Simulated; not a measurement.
The system is GePd.

```
Ge Pd
1.0
     3.17167    0.00000    0.00000
     0.00000    3.17167    0.00000
     0.00000    0.00000    3.17167
Ge Pd
1 1
Direct
  0.00000 0.00000 0.00000
  0.50000 0.50000 0.50000
```

The cell was built by a generator and needn't be a form met in nature.

```yaml
Program: an electronic-structure code
Task: single point
Functional: PBE
Potentials_or_basis: all-electron LAPW, scalar-relativistic
Cutoff: 253 eV (chosen from the basis error)
Basis_error_allowed: 0.001 eV/atom
k_mesh: 8 × 8 × 8
Occupations: fermi-dirac, width 0.05 eV
Spin: no spin polarisation
```

On this cell: pressure 0.3 GPa; largest force zero by symmetry; band gap on the k mesh none (metal or under the smearing width).

The same run follows on a disturbed copy (atoms moved at random, drawn with an rms of 0.05 Å):

```
CELL_PARAMETERS angstrom
3.17167 0.00000 0.00000
0.00000 3.17167 0.00000
0.00000 0.00000 3.17167
ATOMIC_POSITIONS crystal
Ge 0.98939 0.02770 0.00243
Pd 0.49888 0.51107 0.49862
```

Question: What changes?

Answer: The energy (extrapolated to zero smearing) moves by +1.8 meV/atom; pressure 0.5 GPa; largest force 0.114 eV/Å; band gap on the k mesh none (metal or under the smearing width).

Forces in eV/Å, atoms in the order of the input:
```
Ge   0.056 -0.097 -0.023
Pd  -0.056  0.097  0.023
```

Stress tensor (GPa, compression positive):
```
 0.47 -0.11 -0.03
-0.11  0.45  0.04
-0.03  0.04  0.49
```

Time and hardware: of two timed runs behind this (PBE single point; inputs of 2 atoms), the shorter took 20 s of wall time and the longer 3.3 min, on one thread of AMD EPYC (Zen 3). Launch command: `dft run input.yaml --threads 1 --pin off --max-ram 3072MiB --backend cpu --events-out ev --progress --plain --runs-dir out`. The hosts were shared, and the program was a development build.
